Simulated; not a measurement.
Level of theory: DFT PBE, scalar-relativistic, plane waves, PAW. The screen uses 420 eV, coarse Γ-centred meshes (up to 0.6 Å⁻¹ on the start cell), Gaussian smearing of 0.15 eV, tolerances of 0.08 eV/Å and 0.8 GPa and 16 steps at most, with the symmetry of each start kept. Magnetic atoms start with parallel moments. Energies are free energies per atom, good to about 0.1 eV/atom between metallic cells, end volumes are rough, and groups of ends are read at 0.1 Å.

Two trial cells of Sr2NiS3, not yet relaxed:

A.

Space group P3m1 (No. 156). a = 4.595 Å, b = 4.595 Å, c = 7.611 Å, α = 90.00°, β = 90.00°, γ = 120.00°
| atom | site | symmetry | x | y | z |
| --- | --- | --- | --- | --- | --- |
| Sr | 1b | 3m. | 0.3333 | 0.6667 | 0.7305 |
| Sr | 1b | 3m. | 0.3333 | 0.6667 | 0.2619 |
| Ni | 1a | 3m. | 0.0000 | 0.0000 | 0.5356 |
| S | 1c | 3m. | 0.6667 | 0.3333 | 0.4778 |
| S | 1c | 3m. | 0.6667 | 0.3333 | 0.0445 |
| S | 1a | 3m. | 0.0000 | 0.0000 | 0.9497 |

B.

Space group P4mm (No. 99). a = 3.866 Å, b = 3.866 Å, c = 9.425 Å, α = 90.00°, β = 90.00°, γ = 90.00°
```tsv
atom	site	symmetry	x	y	z
Sr	1a	4mm	0.0000	0.0000	0.0095
Sr	1b	4mm	0.5000	0.5000	0.4938
Ni	1b	4mm	0.5000	0.5000	0.1658
S	1a	4mm	0.0000	0.0000	0.6709
S	1a	4mm	0.0000	0.0000	0.3258
S	1b	4mm	0.5000	0.5000	0.8342
```

Problem. Does the order of the two change on relaxation?

Solution. As given, A is lower by 0.18 eV/atom. Relaxed, B is lower by 0.20 eV/atom, so the order turns round. A goes from P3m1 at 23.2 Å³/atom to P-6m2 at 21.6 Å³/atom and gains 0.21 eV/atom. B goes from P4mm at 23.5 Å³/atom to P4mm at 25.8 Å³/atom and gains 0.59 eV/atom. The closest pair in A goes from Ni–S at 2.69 Å to Ni–S and S–S at 2.50 Å. The closest pair in B goes from Sr–S at 2.98 Å to Ni–S at 2.21 Å. At the end: counting S atoms around Ni and Sr (those within 1.25 times the shortest such distance or 1.15 times the sum of covalent radii; a slash parts the counts of unlike sites), A has Sr 9, Ni 3 and B has Sr 4/6, Ni 1.

No Hubbard U is applied to the 3d shell of Ni. Other magnetic orders may lie lower.

Cost: of two of the runs behind this (PBE cell relaxation; inputs of 6 atoms), the shorter took 3.1 min of wall time and the longer 4.8 min, on one thread of Intel Xeon at 2.5 GHz (Skylake/Cascade Lake). Launch command: `dft run input.yaml --threads 1 --pin off --max-ram 2560MiB --backend cpu --events-out ev --progress --plain --runs-dir out`. The hosts were shared with other jobs. The program was a development build.
